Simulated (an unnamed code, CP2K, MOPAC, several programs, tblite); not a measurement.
Energy against volume for K2PtBr6 (vacancy-ordered double perovskite), at fixed shape and fractional coordinates, computed by several methods (PBE and r2SCAN, where shown, with plane waves in the unnamed code); the cell shown is that of r2SCAN. With free coordinates or axes held, a curve is too stiff, and on another method's shape its minimum isn't the method's own volume. It is cubic, Fm-3m (No. 225); a = 10.380 Å in the conventional setting, 31.07 Å³ an atom. K is surrounded by 12 Br at 3.67 Å; Pt is surrounded by 6 Br at 2.48 Å; Br is surrounded by 1 Pt at 2.48 Å and 4 K at 3.67 Å. (Simulation; spin polarisation is off.) Energies count from each curve's lowest point; fits are third-order Birch-Murnaghan.

```cif
data_structure
_symmetry_space_group_name_H-M 'P 1'
_symmetry_Int_Tables_number 1
_cell_length_a 7.3400
_cell_length_b 7.3400
_cell_length_c 7.3400
_cell_angle_alpha 60.000
_cell_angle_beta 60.000
_cell_angle_gamma 60.000
_cell_volume 279.63
loop_
_atom_site_label
_atom_site_type_symbol
_atom_site_fract_x
_atom_site_fract_y
_atom_site_fract_z
_atom_site_occupancy
K1 K 0.25000 0.25000 0.25000 1
K2 K 0.75000 0.75000 0.75000 1
Pt1 Pt 0.00000 0.00000 0.00000 1
Br1 Br 0.23922 0.76078 0.76078 1
Br2 Br 0.23922 0.76078 0.23922 1
Br3 Br 0.76078 0.23922 0.76078 1
Br4 Br 0.76078 0.23922 0.23922 1
Br5 Br 0.76078 0.76078 0.23922 1
Br6 Br 0.23922 0.23922 0.76078 1
```

PBE/DZVP (CP2K), on the shape of the cell shown:
```tsv
V (Å³/atom)	E (meV/atom)
27.341	116.20
29.206	41.09
31.070	6.29
32.934	0.00
34.798	13.83
```
V₀ = 32.49 Å³ an atom and B₀ = 32 GPa.

r2SCAN, on the shape of its own relaxed cell:
```tsv
V (Å³/atom)	E (meV/atom)
29.206	14.75
30.138	3.42
31.070	0.00
32.002	3.20
32.934	11.93
```
V₀ = 31.06 Å³ an atom and B₀ = 38 GPa.

PM7 (MOPAC), on the shape of the cell shown, as a cluster of 36 atoms at the zone centre:

| V (Å³/atom) | E (meV/atom) |
| --- | --- |
| 27.341 | 30.19 |
| 29.206 | 0.00 |
| 31.070 | 22.67 |
| 32.934 | 79.23 |
| 34.798 | 154.84 |

V₀ = 29.19 Å³ an atom and B₀ = 71 GPa.

Question: PBE, on the shape of its own relaxed cell, gives

| V (Å³/atom) | E (meV/atom) |
| --- | --- |
| 30.830 | 13.63 |
| 31.814 | 3.25 |
| 32.798 | 0.00 |
| 33.782 | 2.70 |
| 34.766 | 10.37 |

What equilibrium volume and bulk modulus follow?

Answer: V₀ = 32.81 Å³ an atom and B₀ = 32 GPa.

Question: GFN1-xTB (tblite), on the shape of the cell shown, as a cluster of 36 atoms at the zone centre, gives
```
V (Å³/atom)  E (meV/atom)
     27.341         82.82
     29.206         22.54
     31.070          0.00
     32.934          2.38
     34.798         25.05
```
What equilibrium volume and bulk modulus follow?

Answer: V₀ = 31.72 Å³ an atom and B₀ = 34 GPa.

Wall-clock times, where recorded: PBE single point in the unnamed code (5 runs, 9 atoms), 2.5 to 3.1 s each on 2 threads; r2SCAN single point in the unnamed code (5 runs, 9 atoms), 6.4 to 7.9 s each on 2 threads. They ran on Intel Xeon Platinum 8375C (Ice Lake). The hosts were shared, so the times are rough. The unnamed code was a development build.
